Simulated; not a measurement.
## Sn₃GeO: competing structures

The calculation used DFT PBE, scalar-relativistic, plane waves, PAW. Settings: cutoff 420 eV, Γ-centred meshes spaced at most about 0.3 Å⁻¹, and about 0.25 Å⁻¹ or finer for metals (2π included), Gaussian smearing. No spin polarisation.

Formation energies are uncorrected and refer to the elements' standard structures at the same level (O₂ as a molecule). The references include grey tin.

Temperature and zero-point effects are left out. The comparison covers the computed candidates alone. The zero gap of R3, Pm-3m at 22.9 Å³/atom may come from the functional, which often closes small gaps. O stands nearly free of neighbours here, and without spin polarisation the energy of such atoms comes out too high.

Invented guesses were relaxed alike, and ends that match in structure were merged. ΔE counts from the first row. Coordination counts Ge or Sn atoms around O (for each partner element, those within 1.25 times its shortest distance or 1.15 times the sum of covalent radii, where it is the nearest in units of that sum or under 1.3; the shortest distance is added where it exceeds 1.18 times the sum of covalent radii). The ends were matched against large subsets of the Crystallography Open Database and the Materials Project, so a missing match doesn't prove that a structure is unreported.

```csv
#,reached from,type and space group,atoms,Å³/atom,coordination,ΔE (meV/atom),gap on mesh (eV),in databases
1,Ag3SI type (R3),R3 (No. 146),5,24.1,O 4,0,0.00,no match
2,random cell,"antiperovskite, Pm-3m (No. 221)",5,22.9,O 6 from 2.4 Å,152,0.00,no match
3,random cell,Pm-3m (No. 221),5,30.3,O 12 from 3.8 Å,1163,0.00,no match
```

The lowest: Space group R3 (No. 146), trigonal, a = 6.849 Å, c = 8.901 Å. Around Sn lie 1 O at 2.30 Å and 1 Ge at 2.84 Å; Ge is surrounded by 1 O at 2.02 Å and 3 Sn at 2.84 Å; O has 1 Ge at 2.02 Å and 3 Sn at 2.30 Å. Its energy over the elements is −0.30 eV/atom. Whether it is stable depends on the other phases of the system, which aren't compared here. An observed structure of this formula, if there is one, may be missing.

```xyz
5
Lattice="3.4247 1.9772 2.9670 -3.4247 1.9772 2.9670 0.0000 -3.9545 2.9670" Properties=species:S:1:pos:R:3 pbc="T T T"
Sn   -0.6115    2.1280    4.1508
Sn   -1.5372   -1.5936    4.1508
Sn    2.1487   -0.5345    4.1508
Ge    0.0000    0.0000    1.5284
O     0.0000    0.0000    3.5443
```

The second: Space group Pm-3m (No. 221), cubic, a = 4.855 Å. Around Sn lie 2 O at 2.43 Å, 4 Ge at 3.43 Å and 8 Sn at 3.43 Å; Ge is surrounded by 12 Sn at 3.43 Å; O is surrounded by 6 Sn at 2.43 Å. Counting Ge or Sn atoms around O, the first has O 4 and the second has O 6 from 2.4 Å. Cells relaxed within their symmetry can be saddle points. Some candidate types were left out of the draw beforehand, so a known form may be missing.
